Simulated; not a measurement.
**Ionic part of the dielectric constant of TlBr at 1.0 GPa, mode by mode**

Theory: DFT PBE, scalar-relativistic, plane waves, PAW. Settings: 420 eV plane-wave cutoff, Γ-centred 8×8×8 mesh, fixed occupations. No spin polarisation. Phonons by linear response, acoustic sum rule imposed.

It takes space group Fm-3m (No. 225, cubic). Conventional cell: a = 6.656 Å, b = 6.656 Å, c = 6.656 Å, α = 90.00°, β = 90.00°, γ = 90.00°. Around Tl (site symmetry m-3m) lie 6 Br at 3.33 Å. Around Br (site symmetry m-3m) lie 6 Tl at 3.33 Å.

The cell is the ideal cubic rocksalt prototype; this isn't the usual structure of the compound. Spin–orbit coupling is left out, which matters for heavy elements.

The primitive cell has V = 73.73 Å³ and ε∞,yy = 4.917. Each polar mode adds Δε = (4.92064×10⁷/V)·S/ν² along y, with S its oscillator strength in e²/amu, ν in cm⁻¹ and V in Å³.

Task: From these modes, find each Δε and ε0,yy.
```json
{"ν (cm⁻¹)": "57.1", "S_yy (e²/amu)": "0.06257"}
```

Result:
```json
{"ν (cm⁻¹)": "57.1", "Δε": "12.80"}
```

The sum is 12.803, so ε0,yy = 17.72; the run's tensor has 17.72.

Task: Where do the longitudinal modes lie for a wave vector along y?

Result: At 108 cm⁻¹. The Lyddane–Sachs–Teller product Π(ν_LO/ν_TO)² = 3.60 matches ε0/ε∞ = 3.60.

Cost: 1 run of about 1.8 core-minutes, on Arm Neoverse N1 (shared hosts).